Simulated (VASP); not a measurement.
Crystal: SrTe.

```
CELL_PARAMETERS angstrom
0.00000 3.52742 3.52742
3.52742 0.00000 3.52742
3.52742 3.52742 0.00000
ATOMIC_POSITIONS crystal
Sr 0.00000 0.00000 0.00000
Te 0.25000 0.25000 0.25000
```

The cell was built by a generator and needn't be a form met in nature.

The cell isn't the ideal one: hydrostatic strain -5.3%.

Base run:

```yaml
Program: VASP 6.6.1
Functional: HSE06
Potentials_or_basis: VASP PAW PBE potentials, release 64 (Sr_sv, Te)
Cutoff: 520 eV
k_mesh: 4 × 4 × 4
Occupations: gaussian, width 0.01 eV
Spin: no spin polarisation
```

Its results: band gap on the k mesh 3.86 eV, direct; pressure 5.1 GPa.

**Question.** The run is repeated on the same cell with these changes: functional from HSE06 to r2SCAN; k mesh from 4 × 4 × 4 to 6 × 6 × 6. What comes out?

**Answer.** Band gap on the k mesh 3.33 eV, direct; pressure 5.3 GPa.

Several settings changed at once, so the effect can't be laid on one alone.

Caveats: the PAW data sets were made with another functional, which shifts forces and pressure a little; spin-orbit coupling is left out, which moves the levels of the heavy elements.

A k mesh can miss the band edges.

Not every run made on this cell is shown here.

Wall time of the runs with 2 atoms in the input: r2SCAN single point, 78 s; HSE06 single point, 7.8 min. They ran on one MPI rank of Intel Xeon Platinum 8559C (Emerald Rapids). Launch command: `mpirun -np 1 vasp_std > vasp.out`. Each time covers all that its run computed. The hosts were shared, so the times are rough.
